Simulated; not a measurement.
MgCdSe₂, ordered on the wurtzite lattice (P3m1) with 4 atoms a cell: a single-point calculation (r2SCAN). The cell was relaxed with r2SCAN and then strained (isotropic -0.6 % on every length), with the atoms relaxed again with r2SCAN; k points keep the names of the unstrained zone.

```yaml
crystal:
  lattice:
    - [4.2560737095, 0.0, 0.0]
    - [-2.1280368547, 3.6858679528, 0.0]
    - [0.0, 0.0, 6.9076963927]
  atoms:
    - { symbol: Mg, position: [0.3333333333, 0.6666666667, -0.0044827199] }
    - { symbol: Cd, position: [0.6666666667, 0.3333333333, 0.5025613203] }
    - { symbol: Se, position: [0.3333333333, 0.6666666667, 0.3669217001] }
    - { symbol: Se, position: [0.6666666667, 0.3333333333, 0.8849996995] }
kpoints:
  mp_grid: { grid: [12, 12, 4] }
  band_path:
    path:
      - [0.0, 0.0, 0.0]
      - [0.5, 0.0, 0.0]
      - [0.3333333333, 0.3333333333, 0.0]
      - [0.0, 0.0, 0.5]
      - [0.5, 0.0, 0.5]
      - [0.3333333333, 0.3333333333, 0.5]
    npoints: 1
hamiltonian:
  xc: r2scan
scf:
  occupations: { method: fixed }
  n_extra_bands: 5
output:
  forces: true
  stress: true
  eigenvalues: true
```

In the abridged output below, numbers in square brackets stand for lines, or ends of lines, that were taken out.
```
scf.n_extra_bands = 5 over 31 filled bands (N_el = 62.0): the run solves 36 bands
Pseudopotential: Mg, paw, valence charge 10, recommended cutoff 500 eV (meta_gga)
Pseudopotential: Cd, paw, valence charge 20, recommended cutoff 500 eV (meta_gga)
Pseudopotential: Se, paw, valence charge 16, recommended cutoff 500 eV (meta_gga)
Functional definition: r2SCAN
Crystal: 4 atoms, lattice volume = 108.363 Å³
Basis set: ecut = 500 eV, 2767 PW (Γ)
Symmetry: 6 space group operations
Space group: P3m1 (ITA 156)
k-points: 69 of 576 (time reversal used)
preconditioner: auto → Resta (q_TF=auto, 2.486 Å⁻¹)  ε∞=3.5  [insulator: Δε(μ)=1.951 eV  ℏωp=18.2 eV]
SCF 1 converged in 7 iterations: F = -21155.294024 eV  dr2 = 7.11e-8
SCF converged after 7 iterations
Free energy (F): -21155.294024 eV
Fermi energy:    5.796828 eV
--- Forces (eV/Å), atoms counted from 1 ---
  atom   1  Mg      0.00000      0.00000    -0.00073
  atom   2  Cd      0.00000      0.00000    -0.00064
  atom   3  Se      0.00000      0.00000      0.00181
  atom   4  Se      0.00000      0.00000    -0.00060
--- Stress (GPa, compression-positive) ---
[1]
--- Band table (eV; the first three rows and the last of 69) ---
  k-point 0: bands = […, 1.7718, 4.8018, 4.8018, 5.6016, 5.7968, 5.7968, 7.7625, 9.5089, 12.5893, 12.5893, …]
  k-point 1: bands = […, 2.1796, 4.7522, 4.8499, 4.8499, 5.7388, 5.7388, 8.5175, 9.6814, 12.4903, 12.6004, …]
  k-point 2: bands = […, 2.8929, 3.7762, 4.9051, 4.9051, 5.6737, 5.6737, 9.0956, 9.9366, 12.1760, 12.6973, …]
  k-point 68: bands = […, 1.8331, 2.5304, 3.2870, 3.5560, 4.6949, 4.8945, 10.0864, 11.0083, 11.6462, 12.2493, …]
```

Problem. Fill in the blanks. They hold the stress.

Solution.
```
[1]
        0.913040       0.000000       0.000000
        0.000000       0.913040       0.000000
        0.000000       0.000000       0.936317
  P = ⅓ Tr σ = 0.9208 GPa (9.208 kbar)
```

With r2SCAN the gap is 1.97 eV and direct, at Γ. Edges are sought over the mesh and the listed points. The mean pressure is +0.92 GPa (compression positive), so r2SCAN would enlarge the cell's volume.

Note: simulated data, non-magnetic, for a generated structure that need not be the stable one.

Spin-orbit coupling is left out.

Run time: the r2SCAN single point behind this (4 atoms in its input) took 19 s of wall time on 4 threads (processor not recorded). The program was a development build.
